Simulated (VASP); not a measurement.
Crystal: Rh (an interface model).

```
Rh
1.0
     2.70764    0.00000    0.00000
    -1.35382    2.34488    0.00000
     0.00000    0.00000   26.54917
Rh
12
Direct
  0.00000 0.00000 0.00000
  0.33333 0.66667 0.08356
  0.66667 0.33333 0.16659
  0.00000 0.00000 0.25000
  0.33333 0.66667 0.33341
  0.66667 0.33333 0.41644
  0.00000 0.00000 0.50000
  0.66667 0.33333 0.58356
  0.33333 0.66667 0.66659
  0.00000 0.00000 0.75000
  0.66667 0.33333 0.83341
  0.33333 0.66667 0.91644
```

The cell was built by a generator and needn't be a form met in nature.

Base run:

```yaml
Program: VASP 6.6.1
Functional: PBE
Potentials_or_basis: VASP PAW PBE potentials, release 64 (Rh_pv)
Cutoff: 520 eV
k_mesh: 29 × 29 × 5
Occupations: methfessel-paxton, width 0.1 eV
Spin: no spin polarisation
```

Its results: band gap on the k mesh none (metal or under the smearing width); pressure 0.1 GPa; largest force 0.004 eV/Å.

Task: After a change of settings the same cell gave: band gap on the k mesh none (metal or under the smearing width); pressure 0.6 GPa; largest force 0.034 eV/Å. Which change was it?
A. k mesh from 29 × 29 × 5 to 20 × 20 × 3; dispersion from none to D3(BJ)
B. k mesh from 29 × 29 × 5 to 6 × 6 × 1
C. k mesh from 29 × 29 × 5 to 20 × 20 × 3; occupations from methfessel-paxton, width 0.1 eV to gaussian, width 0.6 eV

Result: B.

Caveats: some runs use coarse meshes.

Wall time of the runs with 12 atoms in the input: PBE+D3(BJ) single point, 7.5 min; PBE single point (4 runs), 60 s to 22 min each. They ran on 4 MPI ranks of Intel Xeon Platinum 8375C (Ice Lake). Launch command: `mpirun -np 4 vasp_std > vasp.out`. This isn't a like-for-like benchmark. The hosts were shared, so the times are rough.
